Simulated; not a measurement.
This Mo2WS6 structure is the end of a relaxation. The cell was found from a structure generator's guess, not taken from experiment.

Theory: DFT PBE, scalar-relativistic, plane waves, PAW. Cutoff 420 eV, Γ-centred mesh, Gaussian smearing, no spin polarisation.

```
Mo W S
1.0
     3.18604    0.00000    0.00000
    -1.59302    2.75919    0.00000
     0.00000    0.00000   23.34251
Mo W S
2 1 6
Direct
  0.00000 0.00000 0.66634
  0.00000 0.00000 0.33366
  0.00000 0.00000 0.00000
  0.33333 0.66667 0.73326
  0.33333 0.66667 0.06733
  0.33333 0.66667 0.40059
  0.33333 0.66667 0.93267
  0.33333 0.66667 0.26674
  0.33333 0.66667 0.59941
```

Energies over the elements count from the elements' standard structures at the same level, with no fitted energy shifts.

(1) Find its symmetry and describe it.

(2) What is its formation energy per atom?

(3) Is it a metal?

Results:

(1) P-6m2 (No. 187). Conventional cell: a = 3.186 Å, c = 23.343 Å. Around Mo lie 6 S at 2.41 Å; around W lie 6 S at 2.42 Å; S on its first site has 3 Mo at 2.41 Å; around S on its second site lie 3 W at 2.42 Å; 1 more site not described.

(2) −0.872 eV/atom. Whether it is stable depends on the other phases of the system, which aren't compared here.

(3) No, the gap on the 12×12×2 mesh is 1.40 eV.

The last run used a 12×12×2 mesh (in the run's order of axes) for its 9-atom cell and Gaussian smearing of 0.02 eV. No dispersion correction is applied, so the spacing and binding between layers, chains or molecules are poorly described. These runs have no spin–orbit coupling, which can matter for W. Kohn–Sham gaps at this level usually fall short of measured ones. The reference form of S is held partly by dispersion forces, which this level lacks. A structure relaxed within its symmetry needn't be a true minimum.

Wall times with 9 atoms in the input, where recorded: PBE single point, 41 s; PBE cell relaxation (2 runs), 2.5 to 9.5 min each. They ran on 4 threads of Arm Neoverse N1. Launch command: `dft run input.yaml --threads 4 --pin off --max-ram 8192MiB --backend cpu --events-out ev --progress --plain --runs-dir out`. This isn't a like-for-like benchmark. The hosts were shared with other jobs. The program was a development build.
